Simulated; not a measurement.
An input:

```yaml
crystal:
  lattice:
    - [3.8670990266, 0.0, 0.0]
    - [-1.9335495133, 3.349005996, 0.0]
    - [0.0, 0.0, 13.2821042603]
  atoms:
    - { symbol: Nd, position: [0.0, 1.0, 0.0], spin: 3.736 }
    - { symbol: Nd, position: [0.0, 0.0, 0.5], spin: 3.736 }
    - { symbol: Nd, position: [0.3333333333, 0.6666666667, 0.75], spin: -3.727 }
    - { symbol: Nd, position: [0.6666666667, 0.3333333333, 0.25], spin: -3.727 }
hamiltonian:
  xc: rpbe
  pseudopotentials:
    kind: paw
    paw:
      Nd: "pseudopotentials/Nd.paw"
basis:
  ecutwfc: 420
  fft_grid_basis: typed
kpoints:
  mp_grid: { grid: [13, 13, 4], shift: [0, 0, 0] }
magnetization:
  spin_polarized: true
scf:
  occupations: { method: fermi_dirac, width: 0.05 }
output:
  stress: true
```

Terminal output

```
band count auto-derived: 59 (N_el = 56.0; filled up to band 28; 43 by the electrons, moments and atoms)
Engine: dft, x86_64-unknown-linux-gnu
Pseudopotentials: kind: paw
Pseudopotential: Nd, paw, valence charge 14, recommended cutoff 420 eV (normal) 
Functional definition: RPBE
  parameter kappa = 0.804
  parameter beta = 0.06672455060314922
  exchange = rpbe_x(kappa = kappa, mu = beta*pi^2/3)
  correlation = pbe_c(beta = beta)
Crystal: 4 atoms, lattice volume = 172.016 Å³
Basis set: ecut = 420 eV, 3369 PW (Γ)
Bands: 59, of which v1, the nominal top of the filled ones, is band 28 counted from 1 (27 counted from 0)
Symmetry: 24 space group operations
Space group: P63/mmc (ITA 194), of the structure as read, at distance tolerance 5.6e-5 Å
Magnetic group: BNS 194.263 (UNI 1493), of the structure as read, at distance tolerance 5.6e-5 Å
k-points: 63 of 676
Non-local potential: Nd, projectors of the file, l = 0: 3, l = 1: 2, l = 2: 2, l = 3: 3
PAW form: soft (Blöchl's): semilocal exchange-correlation on the pseudo side does not see the compensation charge
PAW frozen core: Nd, regenerated for the run's functional, and the local potential with it (the file was generated under x = pbe(κ = 0.804, μ = 0.2195149727645171), c = pbe(β = 0.06672455060314922))
PAW one-centre angular grid: Nd, 590 points (default); XC on 64 Gauss nodes
Initial density: superposition of atomic densities (chi_scale 0.1, normalization cell)
Starting moments: Σ|m| = 14.926 μB on 4 of 4 sites
Initial wavefunctions: pseudopotential atomic-orbital guess
Functional: x = rpbe, c = pbe(β = 0.06672455060314922)
iter 1 solved again at ethr=1.65e-4 eV; its pass at ethr=3.10e-3 eV (dr2=9.22e-2 eV) is discarded
SCF iter   1: F=—  HF=-29358.265488 eV  |F-HF|=—  |Δ(HF+E_count)|=         —  Δρ=5.02e-2 (↑5.00e-2 ↓5.02e-2)  dr2=9.16e-2  dr2_m=3.91e0  M=-0.018 μB ∫|m|=14.823 μB  β_m=0.30  ethr=1.65e-4  ⟨swp⟩=3.2  Hψ=35247  notcnv=0
Mixer restart at iter 1: flushing history
spin=Collinear: Kerker preconditioning applied to the charge; magnetization (m = ρ↑ − ρ↓) channel mixes plain (no charge-response kernel on spin).
SCF iter   2: F=—  HF=-29360.204423 eV  |F-HF|=—  |Δ(HF+E_count)|=         —  Δρ=3.72e-2 (↑3.71e-2 ↓3.72e-2)  dr2=1.13e-1  dr2_m=2.09e0  M=-0.027 μB ∫|m|=14.983 μB  β_m=0.30  ethr=1.64e-4  ⟨swp⟩=2.4  Hψ=14995  notcnv=0
...
Free energy (F): -29364.149143 eV
Harris-Foulkes:  -29364.149143 eV  (|F-HF|=4.40e-10)
Internal energy: -29363.983659 eV  (E = F + TS)
E sigma→0 (E₀):  -29364.066401 eV
Entropy (-TS):   -0.165484 eV (-41.371 meV/atom)
Fermi energy:    9.316064 eV
--- Per-component energies (eV) ---
  E_band       = -219.579913
  E_kinetic    = 1406.409621
  E_local      = -3604.475834  (includes V_loc(G=0)·N_el)
  E_nonlocal   = 231.366359
  E_hartree    = 1409.697684
  E_xc         = -881.428841
  E_vxc        = -945.613173  (∫ρ·V_xc dr)
  E_paw        = -23273.482953  (= ΣΔE_a)
  E_vpaw       = -126.662488  (= ΣTr[D̂ρ^β])
  E_aug_tail   = 0.000000  (compensation charges beyond the density's cutoff)
  E_ewald      = -4651.664989
  E_core_change = -0.404705  (= ΣΔE_core)
  E_smearing   = -0.165484  (= −TS)
  E_closure    = 0.000000  (closes the sum)
  Σ components = -29364.149143   (vs F -29364.149143, Δ=0.00e0)
--- Stress (GPa, compression-positive) ---
       -0.732667      -0.020174       0.000000
       -0.020174      -0.709372       0.000000
        0.000000       0.000000      -1.671205
  P = ⅓ Tr σ = -1.0377 GPa (-10.377 kbar)
--- Band table (eV; the first three rows and the last of 294) ---
  k-point 0 ↑: bands = ["-28.1118", "-28.1115", "-26.5535", "-26.5531", "-9.4828", "-9.4270", "-9.1146", "-9.1140", "-9.1133", "-9.1126", "-8.3570", "-8.2837", "-7.8662", "-7.8652", "-7.7493", "-7.7484", "5.7274", "6.5317", "7.3090", "7.9830", "8.9994", "9.0000", "9.0042", "9.0047", "9.0699", "9.1402", "9.2774", "9.2774", "9.9522", "9.9861", "10.0116", "10.0133", "10.0233", "10.0252", "10.0413", "10.4572", "10.4716", "10.8142", "10.8584", "10.8773", "10.8816", "10.8825", "11.1775", "11.2026", "11.2504", "11.2817", "11.3194", "11.3623", "11.5115", "11.5785", "11.7449", "11.7610", "11.7886", "11.7928", "11.9088", "11.9896", "12.0055", "12.0327", "12.3782"]
  k-point 1 ↑: bands = ["-28.1117", "-28.1115", "-26.5534", "-26.5531", "-9.4750", "-9.4356", "-9.1145", "-9.1141", "-9.1132", "-9.1127", "-8.3458", "-8.2940", "-7.8660", "-7.8654", "-7.7491", "-7.7485", "5.8053", "6.3330", "7.5010", "7.9354", "9.0001", "9.0007", "9.0034", "9.0040", "9.0792", "9.1300", "9.2774", "9.2775", "9.9508", "9.9630", "10.0132", "10.0149", "10.0214", "10.0233", "10.0904", "10.3816", "10.5227", "10.7774", "10.8607", "10.8739", "10.8821", "10.8826", "11.1833", "11.2200", "11.2305", "11.2764", "11.3312", "11.3632", "11.5195", "11.5706", "11.7541", "11.7728", "11.7847", "11.7902", "11.8798", "11.9422", "11.9920", "12.0165", "12.3782"]
  k-point 2 ↑: bands = ["-28.1116", "-28.1116", "-26.5533", "-26.5533", "-9.4558", "-9.4558", "-9.1143", "-9.1143", "-9.1130", "-9.1130", "-8.3195", "-8.3195", "-7.8657", "-7.8657", "-7.7488", "-7.7488", "6.0254", "6.0254", "7.7741", "7.7741", "9.0017", "9.0017", "9.0023", "9.0023", "9.1042", "9.1042", "9.2774", "9.2774", "9.9501", "9.9501", "10.0172", "10.0172", "10.0190", "10.0190", "10.2113", "10.2113", "10.6622", "10.6622", "10.8667", "10.8667", "10.8827", "10.8827", "11.2007", "11.2007", "11.2543", "11.2543", "11.3541", "11.3541", "11.5439", "11.5439", "11.7660", "11.7660", "11.8237", "11.8237", "11.8353", "11.8353", "11.9998", "11.9998", "12.3783"]
  k-point 146 ↓: bands = ["-28.1745", "-28.1745", "-26.3920", "-26.3920", "-9.6810", "-9.6810", "-9.4797", "-9.4797", "-9.3579", "-9.3579", "-8.2990", "-8.2990", "-8.1116", "-8.1116", "-7.9086", "-7.9086", "8.0846", "8.0846", "8.3935", "8.3935", "8.5749", "8.5749", "8.8730", "8.8730", "8.9006", "8.9006", "9.2168", "9.2168", "9.4168", "9.4168", "9.5907", "9.5907", "9.7168", "9.7168", "9.8968", "9.8968", "10.2548", "10.2548", "10.7252", "10.7252", "11.0665", "11.0665", "11.3150", "11.3150", "11.4359", "11.4359", "11.6636", "11.6636", "11.7274", "11.7274", "11.9716", "11.9716", "12.1473", "12.1473", "12.2019", "12.2019", "12.2595", "12.2595", "13.6646"]
Error: SIGTERM received: cancelled ahead of the end of the searches for a lower state and the checks behind the self-consistent cycle: the result that stood is reported, with what was made of it, and may lie above the state on which the run would have ended. A resume of goes on from the state saved last, or from a result that was left at `state.next`, and makes the searches and checks that nothing else bars: give the resume the same folder of runs
Name the folder of runs with --runs-dir
```

The run was cut off at its time limit.

With an open f shell the SCF can settle in more than one state.

Run time: the RPBE equation of state behind this (4 atoms in its input) was stopped at its time limit after 11 min of wall time on 4 threads (processor not recorded). The program was a development build.
